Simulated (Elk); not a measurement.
# A metal with nuclear charge 11.00 (Na)

Elk 11.2.3 (with local patches), all-electron APW+lo, PBE, scalar-relativistic bands, R·Kmax = 7.5, lmax = 8, energies extrapolated to zero smearing, Fermi–Dirac smearing of 0.082 eV, spheres of 2.60 bohr, meshes bcc 13×13×13, fcc 13×13×13, hcp 12×12×7; all structures at 34.75 Å³/atom, hcp at c/a = 1.62. For eight real non-magnetic metals such differences agreed with a second LAPW code within 2 meV/atom on the same meshes, but the meshes themselves leave up to 10 meV/atom. N(EF) comes from the interpolated density of states. The volume was set, not relaxed.

Problem. Which structure is lowest at this volume?

Solution. hcp, 1 meV/atom below bcc, too close to call on these meshes:

```tsv
structure	E − E(bcc, no spin) (meV/atom)	N(EF), interpolated DOS (states/eV/atom)
bcc	0.0	0.47
fcc	1.6	0.48
hcp	-0.9	0.49
```

Timing: 3 timed runs behind this took 6 to 16 s of wall time each, on one thread of Arm Neoverse V2. Launch command: `OMP_NUM_THREADS=1 elk`. The hosts were shared, so the times are rough.
